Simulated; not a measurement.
A trial form of Tl₂Zn

These are results of an electronic-structure code, DFT PBE, scalar-relativistic, plane waves, PAW, not measurements. Cutoff 420 eV, Gaussian smearing, Γ-centred meshes. Cell and atoms relax first on a coarse mesh, the cell is then made exact in the group found at 0.06 to 0.08 Å, and last on a converged mesh; the steps can't lower the symmetry of their start. No spin polarisation.

The guess for Tl₂Zn was made by a generator: random cell by space group and Wyckoff sites (P4mm, No. 99). Lengths were set from tabulated atomic sizes, so they are only a guess.

```yaml
crystal:
  lattice:
    - [4.94088, 0.00000, 0.00000]
    - [0.00000, 4.94088, 0.00000]
    - [0.00000, 0.00000, 7.65623]
  atoms:
    - { symbol: Zn, position: [0.00000, 0.00000, 0.54774] }
    - { symbol: Zn, position: [0.50000, 0.50000, 0.01204] }
    - { symbol: Tl, position: [0.00000, 0.50000, 0.36875] }
    - { symbol: Tl, position: [0.50000, 0.00000, 0.36875] }
    - { symbol: Tl, position: [0.50000, 0.50000, 0.68769] }
    - { symbol: Tl, position: [0.00000, 0.00000, 0.12062] }
```

Energies over the elements count from the elements' standard structures at the same level, with no fitted energy shifts.

Question: Where does the relaxation end?

Answer: The symmetry goes from P4mm (No. 99) to P4/nmm (No. 129). The volume per atom shrinks by 11.2 %, from 31.2 to 27.7 Å³. The shortest distance goes from 2.48 Å (Tl–Zn) to 2.95 Å (Tl–Zn). The end is written in a standard setting, so origin, axes and order of atoms can differ from the start's. Conventional cell: a = 4.495 Å, c = 8.216 Å. Around Zn lie 1 Tl at 2.95 Å and 8 Tl at 3.21–3.25 Å; Tl on a site of symmetry -4m2 has 4 Tl at 3.18 Å, 4 Zn at 3.21 Å and 4 Tl at 3.73 Å; around Tl on a site of symmetry 4mm lie 1 Zn at 2.95 Å, 4 Zn at 3.25 Å and 8 Tl at 3.73–3.90 Å.

Space group P4/nmm:1 (No. 129). a = 4.495 Å, b = 4.495 Å, c = 8.216 Å, α = 90.00°, β = 90.00°, γ = 90.00°
| atom | site | symmetry | x | y | z |
| --- | --- | --- | --- | --- | --- |
| Zn | 2c | 4mm | 0.5000 | 0.0000 | 0.2787 |
| Tl | 2a | -4m2 | 0.5000 | 0.5000 | 0.0000 |
| Tl | 2c | 4mm | 0.0000 | 0.5000 | 0.3623 |

Question: How does it come out in energy, and is it a metal?

Answer: The formation energy is +0.16 eV/atom and the gap on the 8×8×4 mesh of the 6-atom cell is 0 eV (a metal).

A positive value: parting into the elements would lower its energy.

The last run used Gaussian smearing of 0.10 eV. These runs have no spin–orbit coupling, which can matter for Tl. A structure relaxed within its symmetry needn't be a true minimum. Another cell of the same search, in P-1, lies 93 meV/atom lower, so this cell isn't the stable form at this level.

Timing: 3 of the runs behind this (PBE cell relaxation; inputs of 6 to 12 atoms) needed 29 s to 6.3 min of wall time each, on 1 to 4 threads of Intel Xeon 6975P-C (Granite Rapids). Launch command of the longest: `dft run input.yaml --threads 4 --pin off --max-ram 10240MiB --backend cpu --events-out ev --progress --plain --runs-dir out`. The hosts were shared, so the times are rough. The program was a development build.
